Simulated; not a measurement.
Method: DFT PBE, scalar-relativistic, plane waves, PAW. Settings: cutoff 420 eV, Γ-centred meshes spaced at most about 0.3 Å⁻¹ (2π included), Gaussian smearing. No spin polarisation.

Temperature and zero-point effects are left out.

Task: Order these relaxed structures of Ag2WS4 by energy, lowest first, with the energy over the lowest of them.
A.

```cif
data_structure
_symmetry_space_group_name_H-M 'P-62m'
_symmetry_Int_Tables_number 189
_cell_length_a 7.1729
_cell_length_b 7.1729
_cell_length_c 4.6358
_cell_angle_alpha 90.000
_cell_angle_beta 90.000
_cell_angle_gamma 120.000
_cell_volume 206.56
loop_
_atom_site_label
_atom_site_type_symbol
_atom_site_symmetry_multiplicity
_atom_site_Wyckoff_symbol
_atom_site_fract_x
_atom_site_fract_y
_atom_site_fract_z
_atom_site_occupancy
Ag1 Ag 2 d 0.33333 0.66667 0.50000 1
W1 W 1 b 0.00000 0.00000 0.50000 1
S1 S 3 g 0.31960 0.00000 0.50000 1
S2 S 1 a 0.00000 0.00000 0.00000 1
```

B.

```cif
data_structure
_symmetry_space_group_name_H-M 'P-42m'
_symmetry_Int_Tables_number 111
_cell_length_a 5.7653
_cell_length_b 5.7653
_cell_length_c 5.4797
_cell_angle_alpha 90.000
_cell_angle_beta 90.000
_cell_angle_gamma 90.000
_cell_volume 182.14
loop_
_atom_site_label
_atom_site_type_symbol
_atom_site_symmetry_multiplicity
_atom_site_Wyckoff_symbol
_atom_site_fract_x
_atom_site_fract_y
_atom_site_fract_z
_atom_site_occupancy
Ag1 Ag 2 f 0.00000 0.50000 0.50000 1
W1 W 1 a 0.00000 0.00000 0.00000 1
S1 S 4 n 0.77078 0.77078 0.21892 1
```

C.

```cif
data_structure
_symmetry_space_group_name_H-M 'I-42m'
_symmetry_Int_Tables_number 121
_cell_length_a 5.9342
_cell_length_b 5.9342
_cell_length_c 10.5929
_cell_angle_alpha 90.000
_cell_angle_beta 90.000
_cell_angle_gamma 90.000
_cell_volume 373.03
loop_
_atom_site_label
_atom_site_type_symbol
_atom_site_symmetry_multiplicity
_atom_site_Wyckoff_symbol
_atom_site_fract_x
_atom_site_fract_y
_atom_site_fract_z
_atom_site_occupancy
Ag1 Ag 4 d 0.50000 0.00000 0.25000 1
W1 W 2 a 0.00000 0.00000 0.00000 1
S1 S 8 i 0.77919 0.22081 0.11537 1
```

Result: C (0 meV/atom), B (25 meV/atom), A (208 meV/atom). Forms: C I-42m; B P-42m; A P-62m. Counting S atoms around Ag and W (those within 1.25 times the shortest such distance or 1.15 times the sum of covalent radii, 1.27 where that leaves under three): C has Ag 4, W 4; B has Ag 4, W 4; A has Ag 3, W 5. All come from invented guesses.

These runs have no spin–orbit coupling, which can matter for W. Cells relaxed within their symmetry can be saddle points. Some structure types and database cells were kept out of the candidates from the start, so a known form may be missing.
